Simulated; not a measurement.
A single-point calculation of SnO2 (fluorite) with a PAW code, at the level HSE06+SOC. The geometry is the r2SCAN minimum.

```yaml
crystal:
  lattice:
    - [0.0, 2.5334667554, 2.5334667554]
    - [2.5334667554, 0.0, 2.5334667554]
    - [2.5334667554, 2.5334667554, 0.0]
  atoms:
    - { symbol: Sn, position: [0.0, 0.0, 0.0] }
    - { symbol: O, position: [0.25, 0.25, 0.25] }
    - { symbol: O, position: [0.75, 0.75, 0.75] }
kpoints:
  mp_grid: { grid: [6, 6, 6] }
  band_path:
    path:
      - [0.0, 0.0, 0.0]
      - [0.5, 0.0, 0.5]
      - [0.625, 0.25, 0.625]
      - [0.375, 0.375, 0.75]
      - [0.5, 0.5, 0.5]
      - [0.5, 0.25, 0.75]
      - [0.25, -0.5, -0.25]
    npoints: 1
hamiltonian:
  xc: hse06
scf:
  occupations: { method: fixed }
  n_extra_bands: 8
magnetization:
  noncollinear: true
  spin_orbit: true
output:
  eigenvalues: true
```

Some lines of the output have been replaced by numbered gaps.
```
Pseudopotential: Sn, paw_fr, valence charge 14, recommended cutoff 420 eV (normal)
Pseudopotential: O, paw_fr, valence charge 6, recommended cutoff 420 eV (normal)
Functional definition: HSE06
Crystal: 3 atoms, lattice volume = 32.522 Å³
Basis set: ecut = 420 eV, 609 PW (Γ)
Bands: 34, of which v1, the nominal top of the filled ones, is band 26 counted from 1 (25 counted from 0)
Symmetry: 48 space group operations + 48 with time reversal
Magnetic group: BNS 225.117 (UNI 1619)
k-points: 16 of 216
[warm-up without exact exchange]
SCF 1 stopped early in 6 iterations: F = -7160.319081 eV  dr2 = 1.37e-6
[exact exchange on]
Exchange kernel: α = 0.2500, screened, ω = 0.2079 Å⁻¹, Wigner–Seitz truncation, v(0) = 1045.6471 eV·Å³, q-mesh 6×6×6
SCF 2 stopped early in 5 iterations: F = -7159.816025 eV  dr2 = 3.39e-6
hybrid outer 1: dexx = +1.512e-2 eV, tail = 7.45e-5 eV
SCF 3 converged in 3 iterations: F = -7159.815742 eV  dr2 = 5.95e-8
hybrid outer 2: dexx = +5.044e-7 eV, tail = 1.59e-7 eV, Δε = 4.67e-3 eV
hybrid SCF converged: 2 outer / 8 inner (+6 warm-up)
Free energy (F): -7159.815741 eV
[1]
--- Band table (eV; the first three rows and the last of 16) ---
[2]
```

The rows of the band table are 0: (0, 0, 0) = Γ, 1: (0, 0, 1/6), 2: (0, 0, 1/3), 15: (1/6, -1/2, -1/3).

Question: Give the withheld lines. They hold the Fermi energy and the band table.

Answer:
```
[1]
Fermi energy:    10.677410 eV
[2]
  k-point 0: bands = […, 7.5168, 7.5168, 9.1042, 9.1042, 9.2612, 9.2612, 9.2612, 9.2612, 12.3880, 12.3880, 18.9704, 18.9704, 19.7371, 19.7371, …]
  k-point 1: bands = […, 7.3870, 7.3870, 8.0918, 8.0918, 8.9615, 8.9615, 9.0377, 9.0377, 14.2577, 14.2577, 19.1937, 19.1937, 20.0638, 20.0638, …]
  k-point 2: bands = […, 7.0885, 7.0885, 7.1762, 7.1762, 8.5782, 8.5782, 8.5943, 8.5943, 16.4952, 16.4952, 19.8178, 19.8178, 21.6829, 21.6829, …]
  k-point 15: bands = […, 5.9847, 5.9847, 8.7434, 8.7434, 10.3664, 10.3664, 10.6774, 10.6774, 16.5403, 16.5403, 21.0971, 21.0971, 21.7935, 21.7935, …]
```
The trailing digits, and the zero of the energies, depend on the potentials and thresholds.

With HSE06+SOC the valence top lies at W and the conduction bottom at Γ, 1.69 eV higher; the smallest vertical gap, at Γ, is 3.13 eV.

Command: `dft run input.yaml --threads 2 --pin off --max-ram 2211MiB --backend cpu --events-out ev --progress --plain --runs-dir out`. Wall time 3.7 min on 2 threads of Arm Neoverse V1, with other jobs on the host, load about 0.3 per core; peak host memory 1.7 GiB.

Simulation only: non-magnetic, and no claim that this is the phase found in nature.

The meshes of the hybrids are coarse, so their gaps aren't converged to the digits shown.
